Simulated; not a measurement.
The calculation used an electronic-structure code, DFT PBE, scalar-relativistic, plane waves, PAW. All cells share a 420 eV cutoff and Γ-centred k meshes spaced at most about 0.3 Å⁻¹ (about 0.25 or finer for metals, 2π included). No spin polarisation.

Temperature and zero-point effects are left out.

Two relaxed structures of Al3Si2B:

1.

```
Al Si B
1.0
     4.38200    0.00000    0.00000
    -2.19100    3.79492    0.00000
     0.00000    0.00000    5.22588
Al Si B
3 2 1
Direct
  0.33333 0.66667 0.40987
  0.66667 0.33333 0.59013
  0.00000 0.00000 0.00000
  0.33333 0.66667 0.91669
  0.66667 0.33333 0.08331
  0.00000 0.00000 0.50000
```

2.

```
Al Si B
1.0
     0.00000    4.61368    5.16577
     2.37111    0.00000    5.16577
     2.37111    4.61368    0.00000
Al Si B
3 2 1
Direct
  0.20335 0.20335 0.79665
  0.79665 0.79665 0.20335
  0.50000 0.50000 0.50000
  0.78815 0.21185 0.78815
  0.21185 0.78815 0.21185
  0.00000 0.00000 0.00000
```

Task: Which form is favoured at zero pressure, and by what margin per atom?

Result: Cell 2 is lower, by 69 meV/atom. Cell 1 has space group P-3m1 (No. 164), 14.5 Å³/atom and no gap on its mesh; cell 2 has space group Fmmm (No. 69), 18.8 Å³/atom and no gap. Counting B or Si atoms around Al (for each partner element, those within 1.25 times its shortest distance or 1.15 times the sum of covalent radii, where it is the nearest in units of that sum or under 1.3; a plus sign parts groups by distance over the sum of covalent radii; a slash parts the counts of unlike sites), cell 1 has Al 6+2/8 and cell 2 has Al 1+2/4+4. Cell 2 holds Si–Si chains (shortest 2.47 Å); in cell 1 the shortest Si–Si distance is 2.68 Å, near bonding range too. The lower one is the more open, so pressure narrows the difference. Even the lower one lies +0.44 eV/atom against the reference forms of the elements (uncorrected), so neither is stable at this level. In cell 1, around Al on a site of symmetry 3m lie 3 B at 2.57 Å, 2 Si at 2.58–2.65 Å, 3 Al at 2.70 Å, 3 Si at 3.05 Å and 3 Al at 3.31 Å; Si has 5 Al at 2.57–2.65 Å, 3 Si at 2.68 Å, 3 Al at 3.05 Å and 3 B at 3.34 Å; B has 8 Al at 2.57–2.61 Å and 6 Si at 3.34 Å; 1 more site not described. In cell 2, Al on a site of symmetry mm2 has 1 B at 2.10 Å, 2 Al at 2.56 Å and 2 Si at 2.87 Å; around Si lie 1 B at 1.95 Å, 2 Si at 2.47 Å and 1 Al at 2.66 Å; B has 2 Si at 1.95 Å, 2 Al at 2.10 Å and 2 Al at 2.37 Å; 1 more site not described. Both come from invented guesses. The lowest form computed isn't among them: it has space group R-3m (No. 166), 15.1 Å³/atom and lies 31 meV/atom below the best shown.

Cells relaxed within their symmetry can be saddle points. Some types were kept out of the candidates beforehand, so the set may lack a known form.
